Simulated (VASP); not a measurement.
# NaCl (P6_3/mmc) in VASP: notebook

One crystal, NaCl, is run at these levels: PBE; tasks: single point, relaxation of cell and atoms.

All numbers are computed with VASP 6.6.1; they aren't measurements. Logs are shortened: lines on timing, memory, paths and dates and some standing lists are left out, and cuts for length are marked.

## (1) The structure

It takes space group P6_3/mmc (No. 194, hexagonal). Conventional cell: a = 4.779 Å, b = 4.779 Å, c = 5.657 Å, α = 90.00°, β = 90.00°, γ = 120.00°. Around Na (site symmetry -6m2) lie 5 Cl at 2.76 to 2.83 Å. Around Cl (site symmetry -6m2) lie 5 Na at 2.76 to 2.83 Å.

The cell was built by a generator and needn't be a form met in nature.

## (2) Single point, PBE

The input, INCAR:

```
ALGO = Normal
EDIFF = 1E-7
ENCUT = 520
GGA = PE
ISIF = 2
ISMEAR = 0
LASPH = True
LCHARG = False
LREAL = False
LWAVE = False
NBANDS = 22
NELM = 100
PREC = Accurate
SIGMA = 0.02
```

The input, KPOINTS:

```
k-points
0
Gamma
  6 6 4
```

The input, POSCAR:

```
NaCl
1.0
    4.7789754129      0.0000000000      0.0000000000
   -2.3894877065      4.1387141117      0.0000000000
    0.0000000000      0.0000000000      5.6570269393
Na Cl
2 2
Direct
    0.6666666667      0.3333333333     -0.0000264867
    0.3333333333      0.6666666667      0.4999735133
    0.6666666667      0.3333333333      0.5000264867
    0.3333333333      0.6666666667      1.0000264867
```

Potentials or basis: VASP PAW PBE potentials, release 64 (Na_pv, Cl).

On the command line:

```console
> cat potpaw_PBE.64/Na_pv/POTCAR potpaw_PBE.64/Cl/POTCAR > POTCAR
> mpirun -np 1 vasp_std > vasp.out
```

OUTCAR:

```text
EDIFF = 1E-7
   ENCUT = 520
   GGA = PE
   ISIF = 2
   ISMEAR = 0
   LASPH = True
   LREAL = False
   NELM = 100
   PREC = Accurate

 ion  position               nearest neighbor table
   1  0.667  0.333  1.000-
   2  0.333  0.667  0.500-
   3  0.667  0.333  0.500-
   4  0.333  0.667  0.000-

  LATTYP: Found a hexagonal cell.
 ALAT       =     4.7789754129
 C/A-ratio  =     1.1837321707

  Lattice vectors:

 A1 = (   4.7789754129,   0.0000000000,   0.0000000000)
 A2 = (  -2.3894877065,   4.1387141117,   0.0000000000)
 A3 = (   0.0000000000,   0.0000000000,   5.6570269393)

Analysis of symmetry for initial positions (statically):
=====================================================================
 Subroutine PRICEL returns:
 Original cell was already a primitive cell.

 Routine SETGRP: Setting up the symmetry group for a
 hexagonal supercell.

 Subroutine GETGRP returns: Found 12 space group operations
 (whereof  6 operations were pure point group operations)
 out of a pool of 24 trial point group operations.

The static configuration has the point symmetry C_3v.
 The point group associated with its full space group is C_6v.

Analysis of symmetry for dynamics (positions and initial velocities):
=====================================================================
 Subroutine PRICEL returns:
 Original cell was already a primitive cell.

 Routine SETGRP: Setting up the symmetry group for a
 hexagonal supercell.

 Subroutine GETGRP returns: Found 12 space group operations
 (whereof  6 operations were pure point group operations)
 out of a pool of 24 trial point group operations.

The dynamic configuration has the point symmetry C_3v.
 The point group associated with its full space group is C_6v.

 Subroutine INISYM returns: Found 12 space group operations
 (whereof  6 operations are pure point group operations),
 and found     1 'primitive' translations

----------------------------------------------------------------------------------------

                                     Primitive cell

  volume of cell :     111.8893

  direct lattice vectors                    reciprocal lattice vectors
     4.778975413  0.000000000  0.000000000     0.209249873  0.120810471  0.000000000
    -2.389487707  4.138714112  0.000000000     0.000000000  0.241620941  0.000000000
     0.000000000  0.000000000  5.657026939     0.000000000  0.000000000  0.176771299

  length of vectors
     4.778975413  4.778975413  5.657026939     0.241620941  0.241620941  0.176771299

  position of ions in fractional coordinates (direct lattice)
     0.666666667  0.333333333  0.999973513
     0.333333333  0.666666667  0.499973513
     0.666666667  0.333333333  0.500026487
     0.333333333  0.666666667  0.000026487

  ion indices of the primitive-cell ions
   primitive index   ion index
                 1           1
                 2           2
                 3           3
                 4           4

----------------------------------------------------------------------------------------

 KPOINTS: k-points

Automatic generation of k-mesh.
 Grid dimensions read from file:
 generate k-points for:    6    6    4

 Generating k-lattice:

  Cartesian coordinates                     Fractional coordinates (reciprocal lattice)
     0.034874979  0.020135078  0.000000000     0.166666667  0.000000000  0.000000000
     0.000000000  0.040270157  0.000000000     0.000000000  0.166666667  0.000000000
     0.000000000  0.000000000  0.044192825     0.000000000  0.000000000  0.250000000

  Length of vectors
     0.040270157  0.040270157  0.044192825

  Shift w.r.t. Gamma in fractional coordinates (k-lattice)
     0.000000000  0.000000000  0.000000000

 Subroutine IBZKPT returns following result:
 ===========================================

 Found     21 irreducible k-points:

 Following reciprocal coordinates:
            Coordinates               Weight
  0.000000  0.000000  0.000000      1.000000
  0.166667 -0.000000  0.000000      6.000000
  0.333333  0.000000  0.000000      6.000000
  0.500000 -0.000000  0.000000      3.000000
  0.166667  0.166667  0.000000      6.000000
  0.333333  0.166667  0.000000     12.000000
[... 13 lines left out ...]
  0.333333  0.166667  0.500000     12.000000
  0.333333  0.333333  0.500000      2.000000
   k-points           NKPTS =     21   k-points in BZ     NKDIM =     21   number of bands    NBANDS=     22
   number of dos      NEDOS =    301   number of ions     NIONS =      4
   total plane-waves  NPLWV =  54432
   dimension x,y,z NGX =    36 NGY =   36 NGZ =   42
   dimension x,y,z NGXF=    72 NGYF=   72 NGZF=   84
   ions per type =               2   2
   NGX,Y,Z   is equivalent  to a cutoff of  12.52, 12.52, 12.34 a.u.
   NGXF,Y,Z  is equivalent  to a cutoff of  25.05, 25.05, 24.69 a.u.
 SYSTEM =  unknown system
   PREC   = accura    normal or accurate (medium, high low for compatibility)
   ISTART =      0    job   : 0-new  1-cont  2-samecut
   ICHARG =      2    charge: 1-file 2-atom 10-const
   ISPIN  =      1    spin polarized calculation?
   LNONCOLLINEAR =      F non collinear calculations
   LSORBIT =      F    spin-orbit coupling
   LASPH  =      T    aspherical Exc in radial PAW
   ENCUT  =  520.0 eV  38.22 Ry    6.18 a.u.   8.89  8.89 10.52*2*pi/ulx,y,z
   NELM   =    100;   NELMIN=  2; NELMDL= -5     # of ELM steps
   EDIFF  = 0.1E-06   stopping-criterion for ELM
   LREAL  =      F    real-space projection
   EDIFFG = 0.1E-05   stopping-criterion for IOM
   NSW    =      0    number of steps for IOM
   IBRION =     -1    ionic relax: 0-MD 1-quasi-New 2-CG
   NFREE  =      0    steps in history (QN), initial steepest desc. (CG)
   ISIF   =      2    stress and relaxation
   ISYM   =      2    0-nonsym 1-usesym 2-fastsym
   POTIM  = 0.5000    time-step for ionic-motion
   TEBEG  =    0.0;   TEEND  =   0.0 temperature during run
   PSTRESS=    0.0 pullay stress
   NELECT =      28.0000    total number of electrons
   NUPDOWN=      -1.0000    fix difference up-down
   EMIN   =  10.00;   EMAX   =-10.00  energy-range for DOS
   EFERMI =   0.00;   METHOD = LEGACY
   ISMEAR =     0;   SIGMA  =   0.02  broadening in eV -4-tet -1-fermi 0-gaus
   EFERMI_NEDOS =   21; number of points for ismear=-14 and -15
   IALGO  =     38    algorithm
   IMIX   =      4    mixing-type and parameters
     AMIX     =   0.40;   BMIX     =  1.00
     AMIX_MAG =   1.60;   BMIX_MAG =  1.00
  volume/ion in A,a.u.               =      27.97       188.77
  Fermi-wavevector in a.u.,A,eV,Ry     =   1.031648  1.949531 14.480635  1.064297
  Thomas-Fermi vector in A             =   2.165806
   LORBIT       =      0    0 simple, 1 ext, 2 COOP (PROOUT), +10 PAW based schemes
   GGA     = PE    functional components
   LHFCALC =     F    Hartree Fock is set to
   AEXX    =    0.0000 exact exchange contribution
   IVDW    =     0    specifies the selected vdW correction
   LEPSILON=     F    determine dielectric tensor
   LRPA    =     F    only Hartree local field effects (RPA)
 non-spin polarized calculation
 Gauss-broadening in eV      SIGMA  =   0.02
  energy-cutoff  :      520.00
  volume of cell :      111.89
 maximum number of plane-waves:      3054
 NGX is ok and might be reduce to    36
   NGX = 17   NGY = 17   NGZ = 21

 number of electron      28.0000004 magnetization

 Free energy of the ion-electron system (eV)
  ---------------------------------------------------
  ext. energy  EPLUGINS =         0.00000000
  ---------------------------------------------------
  free energy    TOTEN  =       -13.43147764 eV

  energy without entropy =      -13.43147764  energy(sigma->0) =      -13.43147764

 E-fermi :  -1.7413     XC(G=0):  -7.0653

 val. band max:       -1.8709286004   @ k =   0.0000   0.0000   0.0000
 cond. band min:       2.8714739976   @ k =   0.0000   0.0000   0.0000
 fundamental gap:      4.7424025980
 Fermi energy:        -1.7412504702

 k-point     1 :       0.0000    0.0000    0.0000
  band No.  band energies     occupation
      1     -22.8123      2.00000
      2     -22.8122      2.00000
      3     -22.8107      2.00000
      4     -22.8057      2.00000
      5     -22.8057      2.00000
      6     -22.7937      2.00000
[... 14 lines left out ...]
     21       9.0154      0.00000
     22       9.2200      0.00000

 k-point     2 :       0.1667   -0.0000    0.0000
  band No.  band energies     occupation
      1     -22.8134      2.00000
      2     -22.8127      2.00000
      3     -22.8096      2.00000
      4     -22.8074      2.00000
      5     -22.8056      2.00000
      6     -22.7946      2.00000
[... 14 lines left out ...]
     21       8.7469      0.00000
     22       9.0660      0.00000

 k-point     3 :       0.3333    0.0000    0.0000
  band No.  band energies     occupation
      1     -22.8156      2.00000
      2     -22.8136      2.00000
      3     -22.8107      2.00000
      4     -22.8069      2.00000
      5     -22.8055      2.00000
      6     -22.7971      2.00000
[... 14 lines left out ...]
     21       9.1442      0.00000
     22       9.3812      0.00000

 k-point     4 :       0.5000   -0.0000    0.0000
  band No.  band energies     occupation
      1     -22.8166      2.00000
      2     -22.8140      2.00000
      3     -22.8124      2.00000
      4     -22.8055      2.00000
      5     -22.8047      2.00000
      6     -22.7991      2.00000
[... 14 lines left out ...]
     21       9.5628      0.00000
     22      10.0102      0.00000

 k-point     5 :       0.1667    0.1667    0.0000
  band No.  band energies     occupation
      1     -22.8147      2.00000
      2     -22.8138      2.00000
      3     -22.8098      2.00000
      4     -22.8077      2.00000
      5     -22.8056      2.00000
      6     -22.7963      2.00000
[... 342 lines left out ...]
 k-point    19 :       0.1667    0.1667    0.5000
  band No.  band energies     occupation
      1     -22.8170      2.00000
      2     -22.8170      2.00000
      3     -22.8096      2.00000
      4     -22.8096      2.00000
      5     -22.7992      2.00000
      6     -22.7992      2.00000
[... 14 lines left out ...]
     21       9.0645      0.00000
     22       9.0645      0.00000

 k-point    20 :       0.3333    0.1667    0.5000
  band No.  band energies     occupation
      1     -22.8201      2.00000
      2     -22.8201      2.00000
      3     -22.8102      2.00000
      4     -22.8102      2.00000
      5     -22.7978      2.00000
      6     -22.7978      2.00000
[... 14 lines left out ...]
     21       9.4331      0.00000
     22       9.4331      0.00000

 k-point    21 :       0.3333    0.3333    0.5000
  band No.  band energies     occupation
      1     -22.8209      2.00000
      2     -22.8209      2.00000
      3     -22.8107      2.00000
      4     -22.8107      2.00000
      5     -22.7973      2.00000
      6     -22.7973      2.00000
[... 14 lines left out ...]
     21      10.0782      0.00000
     22      10.0783      0.00000

------------------------ aborting loop because EDIFF is reached ----------------------------------------

  FORCE on cell =-STRESS in cart. coord.  units (eV):
  Direction    XX          YY          ZZ          XY          YZ          ZX
  --------------------------------------------------------------------------------------
  -------------------------------------------------------------------------------------
  Total       -0.0002861     -0.0002861     -0.0127227      0.0000000      0.0000000      0.0000000
  in kB       -0.0040963     -0.0040963     -0.1821802      0.0000000      0.0000000      0.0000000
  external PRESSURE =      -0.0634576 kB  Pullay stress =       0.0000000 kB

 VOLUME and BASIS-vectors are now :
 -----------------------------------------------------------------------------
  energy-cutoff  :      520.00
  volume of cell :      111.89
      direct lattice vectors                 reciprocal lattice vectors
     4.778975413  0.000000000  0.000000000     0.209249873  0.120810471  0.000000000
    -2.389487707  4.138714112  0.000000000     0.000000000  0.241620941  0.000000000
     0.000000000  0.000000000  5.657026939     0.000000000  0.000000000  0.176771299

 POSITION                                       TOTAL-FORCE (eV/Angst)
 -----------------------------------------------------------------------------------
      2.38949      1.37957      5.65688        -0.000000      0.000000      0.000369
     -0.00000      2.75914      2.82836         0.000000     -0.000000      0.000369
      2.38949      1.37957      2.82866        -0.000000     -0.000000     -0.000369
     -0.00000      2.75914      0.00015        -0.000000     -0.000000     -0.000369
 -----------------------------------------------------------------------------------
    total drift:                                0.000000     -0.000000     -0.000005

  FREE ENERGIE OF THE ION-ELECTRON SYSTEM (eV)
  ---------------------------------------------------
  free  energy   TOTEN  =       -13.4314776357 eV

  energy  without entropy=      -13.4314776357  energy(sigma->0) =      -13.43147764
```

Wall time 35 s (1 thread of Intel Xeon Platinum 8488C (Sapphire Rapids), shared host); peak memory 0.22 GiB.

What came out:

* Free energy: -13.4315 eV
* Pressure: 0.0 GPa
* Band gap on the k mesh: 4.74 eV, direct

Levels at points of the mesh, in eV from the valence-band top:
| k point | band 12 | band 13 | band 14 | band 15 | band 16 | band 17 |
| --- | --- | --- | --- | --- | --- | --- |
| (0.00, 0.00, 0.00) | -0.30 | -0.30 | 0.00 | 4.74 | 7.55 | 9.71 |
| (0.50, 0.00, 0.00) | -0.74 | -0.48 | -0.22 | 7.23 | 7.41 | 8.70 |
| (0.00, 0.00, 0.50) | -0.52 | -0.52 | -0.52 | 6.49 | 6.49 | 9.62 |
| (0.50, 0.00, 0.50) | -0.60 | -0.24 | -0.24 | 7.29 | 7.29 | 9.61 |

## (3) Relaxation of cell and atoms, PBE

The input, INCAR:

```
SYSTEM = NaCl
PREC     = Accurate       ! precision mode
ENCUT    = 600            ! plane-wave cutoff, eV
EDIFF    = 1E-6           ! SCF threshold, eV
ISMEAR   = 0              ! smearing method
SIGMA    = 0.02           ! smearing width, eV
LREAL    = .FALSE.        ! projectors in reciprocal space
LASPH    = .TRUE.         ! aspherical terms in the spheres
NELM     = 100            ! most SCF steps
ALGO     = Normal         ! electronic algorithm
ISIF     = 3              ! what is computed and relaxed
LWAVE    = .FALSE.        ! write WAVECAR
LCHARG   = .FALSE.        ! write CHGCAR
GGA      = PE             ! functional
IBRION   = 2              ! ionic algorithm
NSW      = 100            ! ionic steps
EDIFFG   = -0.01          ! ionic threshold
```

The input, KPOINTS:

```
Automatic mesh
0
G
  6 6 4
  0 0 0
```

POSCAR is that of step 2.

Potentials or basis: VASP PAW PBE potentials, release 64 (Na_pv, Cl).

On the command line:

```console
> cat potpaw_PBE.64/Na_pv/POTCAR potpaw_PBE.64/Cl/POTCAR > POTCAR
> mpirun -np 1 vasp_std > vasp.out
```

Wall time 34 s (1 thread of Intel Xeon Platinum 8488C (Sapphire Rapids), shared host); peak memory 0.27 GiB.

It converged, with:

| Property | Result |
| --- | --- |
| Free energy | -13.4320 eV |
| Pressure after relaxing | 0.0 GPa |
| Band gap on the k mesh | 4.74 eV, direct |

Final structure:
```xyz
4
Lattice="4.7790 0.0000 0.0000 -2.3895 4.1387 0.0000 0.0000 0.0000 5.6570" Properties=species:S:1:pos:R:3 pbc="T T T"
Na    2.3895    1.3796    5.6569
Na    0.0000    2.7591    2.8284
Cl    2.3895    1.3796    2.8287
Cl    0.0000    2.7591    0.0001
```

Levels at points of the mesh, in eV from the valence-band top:
| k point | band 12 | band 13 | band 14 | band 15 | band 16 | band 17 |
| --- | --- | --- | --- | --- | --- | --- |
| (0.00, 0.00, 0.00) | -0.30 | -0.30 | 0.00 | 4.74 | 7.55 | 9.71 |
| (0.50, 0.00, 0.00) | -0.74 | -0.48 | -0.22 | 7.23 | 7.41 | 8.70 |
| (0.00, 0.00, 0.50) | -0.52 | -0.52 | -0.52 | 6.49 | 6.49 | 9.62 |
| (0.50, 0.00, 0.50) | -0.60 | -0.24 | -0.24 | 7.29 | 7.29 | 9.61 |

Caveat: the relaxation stopped at its first step, so nothing moved. A k mesh can miss the band edges.

## (4) Single point, PBE

The input, INCAR:

```
SYSTEM = NaCl
ALGO = Normal
EDIFF = 1E-6
ENCUT = 520
GGA = PE
ISIF = 2
ISMEAR = 0
LASPH = .True.
LCHARG = .False.
LREAL = .False.
LWAVE = .False.
NBANDS = 22
NELM = 100
PREC = Accurate
SIGMA = 0.02
```

The input, KPOINTS:

```
k-points
0
Gamma
  6 6 4
  0 0 0
```

POSCAR is that of step 3.

On the command line:

```console
> cat potpaw_PBE.64/Na_pv/POTCAR potpaw_PBE.64/Cl/POTCAR > POTCAR
> mpirun -np 1 vasp_std > vasp.out
```

It took 27 s on 1 thread of Intel Xeon Platinum 8488C (Sapphire Rapids), shared host; peak memory 0.22 GiB.

Results (log left out):

| Item | Value |
| --- | --- |
| Free energy | -13.4315 eV |
| Pressure | 0.0 GPa |
| Band gap on the k mesh | 4.74 eV, direct |

Levels at points of the mesh, in eV from the valence-band top:
```csv
k point,band 12,band 13,band 14,band 15,band 16,band 17
"(0.00, 0.00, 0.00)",-0.30,-0.30,0.00,4.74,7.55,9.71
"(0.50, 0.00, 0.00)",-0.74,-0.48,-0.22,7.23,7.41,8.70
"(0.00, 0.00, 0.50)",-0.52,-0.52,-0.52,6.49,6.49,9.62
"(0.50, 0.00, 0.50)",-0.60,-0.24,-0.24,7.29,7.29,9.61
```

A k mesh can miss the band edges. A hybrid or GW would open this gap; PBE tends to underestimate it.
